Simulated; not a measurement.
Level of theory: DFT PBE, scalar-relativistic, plane waves, PAW. All cells share a 420 eV cutoff and Γ-centred k meshes spaced at most about 0.3 Å⁻¹ (2π included). Spin is collinear.

Each guess is relaxed in cell and atoms at zero pressure, on a coarse mesh first where it starts far from rest and then on a converged one. The steps can't lower the symmetry of the start, but it can rise. Energies are static (0 K, no zero-point motion).

Two unrelaxed guesses for CrPtC₄N₄:

Guess 1. (collinear spin from parallel moments)

```
Cr Pt C N
1.0
     5.90860    0.00000    0.00000
     0.00000    5.90860    0.00000
     0.00000    0.00000    5.90860
Cr Pt C N
1 1 4 4
Direct
  0.50000 0.50000 0.50000
  0.00000 0.00000 0.00000
  0.18732 0.18732 0.18732
  0.18732 0.81268 0.81268
  0.81268 0.18732 0.81268
  0.81268 0.81268 0.18732
  0.30164 0.30164 0.30164
  0.30164 0.69836 0.69836
  0.69836 0.30164 0.69836
  0.69836 0.69836 0.30164
```

Guess 2. (collinear spin from parallel moments)

```
Cr Pt C N
1.0
     7.23441    0.00000    0.00000
     0.00000    7.23441    0.00000
     0.00000    0.00000    3.41434
Cr Pt C N
1 1 4 4
Cartesian
  0.0000 0.0000 0.0000
  3.6172 3.6172 0.0000
  1.3703 5.8641 0.0000
  5.8641 1.3703 0.0000
  1.3703 1.3703 0.0000
  5.8641 5.8641 0.0000
  2.1977 5.0367 0.0000
  5.0367 2.1977 0.0000
  2.1977 2.1977 0.0000
  5.0367 5.0367 0.0000
```

Question: Which guess leads to the lower structure, and by how much?

Answer: Guess 2 ends lower, by 45 meV/atom. Guess 1: P-43m at 20.6 Å³/atom → P-43m at 19.1 Å³/atom; Guess 2: P4/mmm at 17.9 Å³/atom → P4/mmm at 21.8 Å³/atom. The shortest distance is 1.20 Å (C–N) in the end of guess 1 and 1.17 Å (C–N) in the end of guess 2. End of guess 1. Conventional cell: a = 5.761 Å. Cr is surrounded by 4 N at 1.83 Å; Pt is surrounded by 4 C at 1.96 Å; C is surrounded by 1 N at 1.20 Å and 1 Pt at 1.96 Å; N has 1 C at 1.20 Å and 1 Cr at 1.83 Å. End of guess 2. Conventional cell: a = 7.310 Å, c = 4.071 Å. Cr has 4 C at 2.05 Å; Pt has 4 N at 1.95 Å; around C lie 1 N at 1.17 Å and 1 Cr at 2.05 Å; N is surrounded by 1 C at 1.17 Å and 1 Pt at 1.95 Å.

Ends held by symmetry can be saddle points. Even the lowest of the cells shown lies +0.39 eV/atom against the elements. Weakly bound directions are ill-defined at this level, which has no dispersion term (P4/mmm), and this can change margins and order among such cells. Spin–orbit coupling, which can matter for Pt, is left out. Another magnetic order may lie lower. Some types were kept out of the candidates beforehand, so the set may lack a known form.
